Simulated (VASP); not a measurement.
# Li3P in VASP: one cell, several levels of theory

Aim: gap, levels, forces and stress of Li3P, BiF3 type, under -3.8 % strain along x alone at fixed geometry. Runs: PBE, r2SCAN. The results are then set beside those of the unnamed code for the same cell. This is a trial cell built on a prototype, not taken from a measured structure, and it needn't be the compound's ground state.

Code: VASP 6.6.1. PAW datasets, plane waves. These are computed values for a spin-unpolarised cell that may be hypothetical; none is a measurement.

### 1 The system as given

The cell comes from an earlier relaxation with r2SCAN in another program, then strained, with the atoms relaxed again.

The symmetry is I4/mmm (No. 139, tetragonal); conventional cell a = 4.194 Å, c = 5.704 Å, 12.54 Å³ an atom. Near Li stand 6 Li at 2.54–2.85 Å and 4 P at 2.54 Å; near Li stand 8 Li at 2.54 Å and 2 P at 2.85 Å; near P stand 10 Li at 2.54–2.85 Å.

As a file:

```cif
data_structure
_symmetry_space_group_name_H-M 'I4/mmm'
_symmetry_Int_Tables_number 139
_cell_length_a 4.1940
_cell_length_b 4.1940
_cell_length_c 5.7040
_cell_angle_alpha 90.000
_cell_angle_beta 90.000
_cell_angle_gamma 90.000
_cell_volume 100.33
loop_
_atom_site_label
_atom_site_type_symbol
_atom_site_symmetry_multiplicity
_atom_site_Wyckoff_symbol
_atom_site_fract_x
_atom_site_fract_y
_atom_site_fract_z
_atom_site_occupancy
Li1 Li 4 d 0.50000 0.00000 0.25000 1
Li2 Li 2 b 0.00000 0.00000 0.50000 1
P1 P 2 a 0.00000 0.00000 0.00000 1
```

### 2 Single point with PBE

INCAR reads:

```
ENCUT = 520.000000
SIGMA = 0.020000
EDIFF = 1.00e-07
GGA = PE
PREC = Accurate
IBRION = -1
ISIF = 2
ISMEAR = -1
NBANDS = 15
NELM = 120
NSW = 0
LASPH = .TRUE.
LCHARG = .FALSE.
LWAVE = .FALSE.
LREAL = .FALSE.
```

KPOINTS reads:

```
KPOINTS created by Atomic Simulation Environment
0
Gamma
8 8 8
0 0 0
```

KPOINTS_OPT reads:

```
special points
7
Reciprocal
0.0000000000 0.0000000000 0.0000000000 1
0.5000000000 0.0000000000 0.5000000000 1
0.6250000000 0.2500000000 0.6250000000 1
0.3750000000 0.3750000000 0.7500000000 1
0.5000000000 0.5000000000 0.5000000000 1
0.5000000000 0.2500000000 0.7500000000 1
0.0750000000 0.0750000000 0.1500000000 1
```

POSCAR reads:

```
Li P
 1.0000000000000000
     0.0000000000000000    2.9655817349000002    2.9655817349000002
     2.8519999544000001    0.0000000000000000    2.9655817349000002
     2.8519999544000001    2.9655817349000002    0.0000000000000000
 Li  P
   3   1
Cartesian
  1.4259999772000000  1.4827908674499999  1.4827908674499999
  4.2779999316000010  4.4483726023499992  4.4483726023499992
  2.8519999544000001  2.9655817348999998  2.9655817348999998
  0.0000000000000000  0.0000000000000000  0.0000000000000000
```

Potentials: the recommended PBE PAW datasets, 14 valence electrons in the neutral cell.

Run with:

```bash
mpirun -np 1 vasp_std
```

Standard output, without the iteration lines:

```text
POSCAR found type information on POSCAR LiP
 POSCAR found :  2 types and       4 ions
 LDA part: xc-table for (Slater+PW92), standard interpolation
 POSCAR, INCAR and KPOINTS ok, starting setup
 FFT: planning ... GRIDC
 FFT: planning ... GRID_SOFT
 FFT: planning ... GRID
 WAVECAR not read
 entering main loop
 Start KPOINTS_OPT (optional k-point list driver)
k-point batch [1-7\7]
```

OSZICAR:

```text
N       E                     dE             d eps       ncg     rms          rms(c)
DAV:   1     0.560381504609E+02    0.56038E+02   -0.61474E+03  1770   0.949E+02
DAV:   2    -0.401643127489E+01   -0.60055E+02   -0.57072E+02  2268   0.219E+02
DAV:   3    -0.138555650088E+02   -0.98391E+01   -0.97328E+01  3421   0.504E+01
DAV:   4    -0.140207399852E+02   -0.16517E+00   -0.16515E+00  2128   0.110E+01
DAV:   5    -0.140238165682E+02   -0.30766E-02   -0.30765E-02  2872   0.124E+00    0.362E+00
DAV:   6    -0.138440875762E+02    0.17973E+00   -0.16069E-01  2234   0.192E+00    0.223E+00
DAV:   7    -0.138174931647E+02    0.26594E-01   -0.66491E-02  2869   0.129E+00    0.960E-01
DAV:   8    -0.138158898310E+02    0.16033E-02   -0.15058E-02  2550   0.686E-01    0.349E-01
DAV:   9    -0.138157770727E+02    0.11276E-03   -0.56669E-04  2529   0.152E-01    0.211E-01
DAV:  10    -0.138157972080E+02   -0.20135E-04   -0.18593E-04  2371   0.810E-02    0.169E-01
DAV:  11    -0.138157963932E+02    0.81481E-06   -0.33420E-05  2230   0.455E-02    0.124E-02
DAV:  12    -0.138157974195E+02   -0.10263E-05   -0.34403E-06  2777   0.116E-02    0.400E-03
DAV:  13    -0.138157973582E+02    0.61295E-07   -0.28675E-07  2313   0.332E-03
   1 F= -.13815797E+02 E0= -.13815797E+02  d E =-.128515E-10
       N       E                     dE             ncg
DAV:   1    -0.623627682911E+02   -0.35624E+04      210
DAV:   2    -0.499066382678E+03   -0.43670E+03      273
DAV:   3    -0.570055361367E+03   -0.70989E+02      399
DAV:   4    -0.571506456220E+03   -0.14511E+01      253
DAV:   5    -0.571548521359E+03   -0.42065E-01      351
DAV:   6    -0.571548736045E+03   -0.21469E-03      259
DAV:   7    -0.571548743682E+03   -0.76372E-05      344
DAV:   8    -0.571548743782E+03   -0.99894E-07      265
```

The lines after F= are the extra pass for the points of KPOINTS_OPT, at fixed density; their E is not a total energy.

Parts of OUTCAR:

```text
k-points           NKPTS =     59   k-points in BZ     NKDIM =     59   number of bands    NBANDS=     15

   NELECT =      14.0000    total number of electrons

   dimension x,y,z NGX =    32 NGY =   32 NGZ =   32
   dimension x,y,z NGXF=    64 NGYF=   64 NGZF=   64

  energy-cutoff  :      520.00
  volume of cell :       50.16
      direct lattice vectors                 reciprocal lattice vectors
     0.000000000  2.965581735  2.965581735    -0.175315571  0.168600984  0.168600984
     2.851999954  0.000000000  2.965581735     0.175315571 -0.168600984  0.168600984
     2.851999954  2.965581735  0.000000000     0.175315571  0.168600984 -0.168600984

 k-points in reciprocal lattice and weights: KPOINTS created by Atomic Simulation Env
   0.00000000  0.00000000  0.00000000       0.002
   0.12500000  0.00000000  0.00000000       0.016
   0.25000000  0.00000000  0.00000000       0.016
   0.37500000  0.00000000  0.00000000       0.016
   0.50000000  0.00000000  0.00000000       0.008
   0.12500000  0.12500000  0.00000000       0.008
   0.25000000  0.12500000  0.00000000       0.031
   0.37500000  0.12500000 -0.00000000       0.031
[... 51 more k-points ...]

 E-fermi :   4.1953

 k-point     1 :       0.0000    0.0000    0.0000
  band No.  band energies     occupation
      1     -42.5669      2.00000
      2     -41.4565      2.00000
      3     -41.4248      2.00000
      4      -6.0490      2.00000
      5       3.7542      2.00000
      6       3.7966      2.00000
      7       3.7966      2.00000
      8       7.4037      0.00000
      9       7.5852      0.00000
     10       7.6632      0.00000
     11       7.6632      0.00000
     12      10.3764      0.00000
     13      10.3764      0.00000
     14      11.2957      0.00000
     15      11.8851      0.00000

 k-point     2 :       0.1250    0.0000    0.0000
  band No.  band energies     occupation
      1     -42.5665      2.00000
      2     -41.4553      2.00000
      3     -41.4261      2.00000
      4      -5.9641      2.00000
      5       2.8841      2.00000
      6       3.6400      2.00000
      7       3.6580      2.00000
      8       7.4261      0.00000
      9       7.8657      0.00000
     10       7.8863      0.00000
     11       8.5458      0.00000
     12       9.6296      0.00000
     13       9.9507      0.00000
     14      11.1832      0.00000
     15      13.3388      0.00000

 k-point     3 :       0.2500    0.0000    0.0000
  band No.  band energies     occupation
      1     -42.5654      2.00000
      2     -41.4522      2.00000
      3     -41.4296      2.00000
      4      -5.7374      2.00000
      5       1.4619      2.00000
      6       3.3460      2.00000
      7       3.4534      2.00000
      8       7.2616      0.00000
      9       7.4868      0.00000
     10       7.8688      0.00000
     11       9.9790      0.00000
     12      10.1047      0.00000
     13      10.1340      0.00000
     14      12.4955      0.00000
     15      15.7452      0.00000

 k-point     4 :       0.3750    0.0000    0.0000
  band No.  band energies     occupation
      1     -42.5644      2.00000
      2     -41.4474      2.00000
      3     -41.4351      2.00000
      4      -5.4681      2.00000
      5       0.3785      2.00000
      6       3.1254      2.00000
      7       3.3105      2.00000
      8       6.8596      0.00000
      9       6.9949      0.00000
     10       7.4424      0.00000
     11      11.2343      0.00000
     12      11.5180      0.00000
     13      11.8578      0.00000
     14      14.2123      0.00000
     15      16.1138      0.00000

 k-point     5 :       0.5000    0.0000    0.0000
  band No.  band energies     occupation
      1     -42.5640      2.00000
      2     -41.4418      2.00000
      3     -41.4409      2.00000
      4      -5.3389      2.00000
      5      -0.0317      2.00000
      6       3.0488      2.00000
      7       3.2651      2.00000
      8       6.6215      0.00000
      9       6.8087      0.00000
     10       7.3459      0.00000
     11      11.7165      0.00000
     12      13.4366      0.00000
     13      13.8570      0.00000
     14      13.9342      0.00000
     15      14.3035      0.00000

[... the tables of k-points 6 to 59 left out ...]

  Total        0.9267258      0.4517520      0.4517520      0.0000000      0.0000000      0.0000000
  in kB       29.5980098     14.4281746     14.4281746      0.0000000      0.0000000      0.0000000
  external PRESSURE =      19.4847864 kB  Pullay stress =       0.0000000 kB

 POSITION                                       TOTAL-FORCE (eV/Angst)
 -----------------------------------------------------------------------------------
      1.42600      1.48279      1.48279         0.000000     -0.000000      0.000000
      4.27800      4.44837      4.44837         0.000000     -0.000000      0.000000
      2.85200      2.96558      2.96558         0.000000      0.000000     -0.000000
      0.00000      0.00000      0.00000         0.000000      0.000000     -0.000000
 -----------------------------------------------------------------------------------
    total drift:                                0.000000     -0.000000      0.000000

  FREE ENERGIE OF THE ION-ELECTRON SYSTEM (eV)
  ---------------------------------------------------
  free  energy   TOTEN  =       -13.8157973582 eV

  energy  without entropy=      -13.8157973581  energy(sigma->0) =      -13.81579736
```

Hardware: 1 MPI rank of Intel Xeon 6975P-C, shared host.

The levels at the points of KPOINTS_OPT are read from vasprun.xml.

Band energies at the special points (eV, zero at the top of v, the last band that the electrons fill by count):

| point | v−1 | v | c | c+1 |
| --- | --- | --- | --- | --- |
| Γ | 0.00 | 0.00 | 3.61 | 3.79 |
| X | -2.23 | -2.12 | 1.63 | 4.54 |
| U | -2.96 | -1.76 | 2.49 | 5.93 |
| K | -2.96 | -1.76 | 2.49 | 5.93 |
| L | -0.75 | -0.53 | 2.82 | 3.01 |
| W | -2.82 | -2.54 | 4.15 | 4.45 |

Gap with PBE: 1.42 eV, valence top at Γ, conduction bottom at (0.00, 0.50, 0.50). Least direct gap: 3.36 eV. The pressure is 1.95 GPa; the forces vanish within 0.01 eV/Å.

### 3 Single point with r2SCAN

INCAR reads:

```
ENCUT = 520.000000
SIGMA = 0.010000
EDIFF = 1.00e-07
ALGO = Normal
METAGGA = R2SCAN
PREC = Accurate
IBRION = -1
ISIF = 2
ISMEAR = 0
NBANDS = 15
NELM = 120
NSW = 0
LASPH = .TRUE.
LCHARG = .FALSE.
LWAVE = .FALSE.
LREAL = .FALSE.
```

KPOINTS is that of step 2.

KPOINTS_OPT is that of step 2.

POSCAR is that of step 2.

Run with:

```bash
mpirun -np 1 vasp_std
```

Standard output, without the iteration lines:

```text
POSCAR found type information on POSCAR LiP
 POSCAR found :  2 types and       4 ions
 -----------------------------------------------------------------------------
|                                                                             |
|                                                                             |
|     You enforced a specific xc type in the INCAR file but a different       |
|     I HOPE YOU KNOW WHAT YOU ARE DOING!                                     |
|                                                                             |
 -----------------------------------------------------------------------------

 LDA part: xc-table for (None), standard interpolation
 POSCAR, INCAR and KPOINTS ok, starting setup
 FFT: planning ... GRIDC
 FFT: planning ... GRID_SOFT
 FFT: planning ... GRID
 WAVECAR not read
 entering main loop
 Start KPOINTS_OPT (optional k-point list driver)
k-point batch [1-7\7]
```

OSZICAR, shortened:

```text
N       E                     dE             d eps       ncg     rms          rms(c)
DAV:   1     0.517596804490E+02    0.51760E+02   -0.63647E+03  1770   0.981E+02
DAV:   2    -0.103270049204E+02   -0.62087E+02   -0.59011E+02  2268   0.227E+02
DAV:   3    -0.209233554950E+02   -0.10596E+02   -0.10472E+02  3421   0.535E+01
DAV:   4    -0.211034126196E+02   -0.18006E+00   -0.18002E+00  2170   0.119E+01
DAV:   5    -0.211066009232E+02   -0.31883E-02   -0.31882E-02  2860   0.131E+00    0.432E+00
DAV:   6    -0.192438754055E+02    0.18627E+01   -0.52254E-01  2443   0.522E+00    0.313E+00
DAV:   7    -0.192396090179E+02    0.42664E-02   -0.22217E-01  2232   0.270E+00    0.741E-01
DAV:   8    -0.192355199498E+02    0.40891E-02   -0.41150E-02  2029   0.124E+00    0.598E-01
DAV:   9    -0.192348337495E+02    0.68620E-03   -0.67569E-03  2222   0.580E-01    0.261E-01
DAV:  10    -0.192347249247E+02    0.10882E-03   -0.89426E-04  2400   0.226E-01    0.173E-01
[... 13 lines left out ...]
   1 F= -.19234444E+02 E0= -.19234444E+02  d E =-.670525E-22
       N       E                     dE             ncg
DAV:   1    -0.121278872696E+03   -0.36213E+04      210
DAV:   2    -0.579226594462E+03   -0.45795E+03      273
DAV:   3    -0.655456933847E+03   -0.76230E+02      399
DAV:   4    -0.657138634894E+03   -0.16817E+01      252
DAV:   5    -0.657204145111E+03   -0.65510E-01      343
DAV:   6    -0.657204832987E+03   -0.68788E-03      252
DAV:   7    -0.657204859052E+03   -0.26065E-04      343
DAV:   8    -0.657204859529E+03   -0.47662E-06      237
DAV:   9    -0.657204859553E+03   -0.24149E-07      226
```

From OUTCAR:

```text
k-points           NKPTS =     59   k-points in BZ     NKDIM =     59   number of bands    NBANDS=     15

   NELECT =      14.0000    total number of electrons

   dimension x,y,z NGX =    32 NGY =   32 NGZ =   32
   dimension x,y,z NGXF=    64 NGYF=   64 NGZF=   64

  energy-cutoff  :      520.00
  volume of cell :       50.16
      direct lattice vectors                 reciprocal lattice vectors
     0.000000000  2.965581735  2.965581735    -0.175315571  0.168600984  0.168600984
     2.851999954  0.000000000  2.965581735     0.175315571 -0.168600984  0.168600984
     2.851999954  2.965581735  0.000000000     0.175315571  0.168600984 -0.168600984

 k-points in reciprocal lattice and weights: KPOINTS created by Atomic Simulation Env
   0.00000000  0.00000000  0.00000000       0.002
   0.12500000  0.00000000  0.00000000       0.016
   0.25000000  0.00000000  0.00000000       0.016
   0.37500000  0.00000000  0.00000000       0.016
   0.50000000  0.00000000  0.00000000       0.008
   0.12500000  0.12500000  0.00000000       0.008
   0.25000000  0.12500000  0.00000000       0.031
   0.37500000  0.12500000 -0.00000000       0.031
[... 51 more k-points ...]

 E-fermi :   3.7336

 k-point     1 :       0.0000    0.0000    0.0000
  band No.  band energies     occupation
      1     -44.4012      2.00000
      2     -43.1050      2.00000
      3     -43.0725      2.00000
      4      -6.5987      2.00000
      5       3.6304      2.00000
      6       3.6701      2.00000
      7       3.6701      2.00000
      8       7.9165      0.00000
      9       7.9866      0.00000
     10       7.9867      0.00000
     11       8.1218      0.00000
     12      11.1339      0.00000
     13      11.1344      0.00000
     14      12.1115      0.00000
     15      12.1350      0.00000

 k-point     2 :       0.1250    0.0000    0.0000
  band No.  band energies     occupation
      1     -44.4008      2.00000
      2     -43.1038      2.00000
      3     -43.0738      2.00000
      4      -6.5096      2.00000
      5       2.7730      2.00000
      6       3.5115      2.00000
      7       3.5331      2.00000
      8       7.9458      0.00000
      9       8.2101      0.00000
     10       8.2430      0.00000
     11       9.0829      0.00000
     12      10.1353      0.00000
     13      10.4874      0.00000
     14      11.9370      0.00000
     15      13.8668      0.00000

 k-point     3 :       0.2500    0.0000    0.0000
  band No.  band energies     occupation
      1     -44.3999      2.00000
      2     -43.1005      2.00000
      3     -43.0773      2.00000
      4      -6.2720      2.00000
      5       1.3207      2.00000
      6       3.2080      2.00000
      7       3.3232      2.00000
      8       7.7540      0.00000
      9       7.8471      0.00000
     10       8.2667      0.00000
     11      10.4414      0.00000
     12      10.5884      0.00000
     13      10.7897      0.00000
     14      13.2493      0.00000
     15      16.4561      0.00000

 k-point     4 :       0.3750    0.0000    0.0000
  band No.  band energies     occupation
      1     -44.3991      2.00000
      2     -43.0954      2.00000
      3     -43.0828      2.00000
      4      -5.9906      2.00000
      5       0.1991      2.00000
      6       2.9755      2.00000
      7       3.1716      2.00000
      8       7.1927      0.00000
      9       7.3930      0.00000
     10       7.9035      0.00000
     11      11.9897      0.00000
     12      12.1186      0.00000
     13      12.3929      0.00000
     14      15.0163      0.00000
     15      16.9703      0.00000

 k-point     5 :       0.5000    0.0000    0.0000
  band No.  band energies     occupation
      1     -44.3988      2.00000
      2     -43.0895      2.00000
      3     -43.0888      2.00000
      4      -5.8559      2.00000
      5      -0.2269      2.00000
      6       2.8936      2.00000
      7       3.1218      2.00000
      8       6.9441      0.00000
      9       7.1719      0.00000
     10       7.8284      0.00000
     11      12.6078      0.00000
     12      13.9564      0.00000
     13      14.4761      0.00000
     14      14.6674      0.00000
     15      15.1370      0.00000

[... the tables of k-points 6 to 59 left out ...]

  Total        0.7990677      0.2779151      0.2779151      0.0000000      0.0000000      0.0000000
  in kB       25.5208325      8.8761264      8.8761264      0.0000000      0.0000000      0.0000000
  external PRESSURE =      14.4243618 kB  Pullay stress =       0.0000000 kB

 POSITION                                       TOTAL-FORCE (eV/Angst)
 -----------------------------------------------------------------------------------
      1.42600      1.48279      1.48279         0.000000      0.000000      0.000000
      4.27800      4.44837      4.44837        -0.000000     -0.000000     -0.000000
      2.85200      2.96558      2.96558         0.000000     -0.000000      0.000000
      0.00000      0.00000      0.00000        -0.000000     -0.000000      0.000000
 -----------------------------------------------------------------------------------
    total drift:                                0.000000     -0.000000      0.000000

  FREE ENERGIE OF THE ION-ELECTRON SYSTEM (eV)
  ---------------------------------------------------
  free  energy   TOTEN  =       -19.2344442824 eV

  energy  without entropy=      -19.2344442824  energy(sigma->0) =      -19.23444428
```

Hardware: 1 MPI rank of Intel Xeon 6975P-C, shared host.

The levels at the points of KPOINTS_OPT are read from vasprun.xml.

Levels at the named points, in eV from the top of band v (v: the last filled band by count, c: the next):

| point | v−1 | v | c | c+1 |
| --- | --- | --- | --- | --- |
| Γ | 0.00 | 0.00 | 4.25 | 4.32 |
| X | -2.28 | -2.16 | 2.15 | 5.02 |
| U | -2.99 | -1.79 | 3.01 | 6.50 |
| K | -2.99 | -1.79 | 3.01 | 6.50 |
| L | -0.78 | -0.55 | 3.27 | 3.50 |
| W | -2.88 | -2.55 | 4.77 | 4.97 |

Gap with r2SCAN: 1.92 eV, valence top at Γ, conduction bottom at (0.00, 0.50, 0.50). Least direct gap: 3.82 eV. Pressure: 1.44 GPa; the forces vanish within 0.01 eV/Å.

### 4 Results

```
 level  gap (eV)  pressure (GPa)  unnamed: gap (eV)  unnamed: pressure (GPa)
   PBE      1.42            1.95              1.41                    2.03
r2SCAN      1.92            1.44              1.83                    1.96
```

In words: The gap runs from 1.42 eV (PBE) to 1.92 eV (r2SCAN). The pressure is highest with PBE (1.9 GPa) and lowest with r2SCAN (1.4 GPa), which orders the cells that they would relax to. The two programs agree on the gap within 0.11 eV, far less than the spread between functionals. The two codes have different PAW datasets and cutoffs.

Wall times with 4 atoms in the input: PBE single point, 16 s; r2SCAN single point, 81 s. They ran on one MPI rank of Intel Xeon 6975P-C. This isn't a like-for-like benchmark. The machines were shared, so the times are rough.
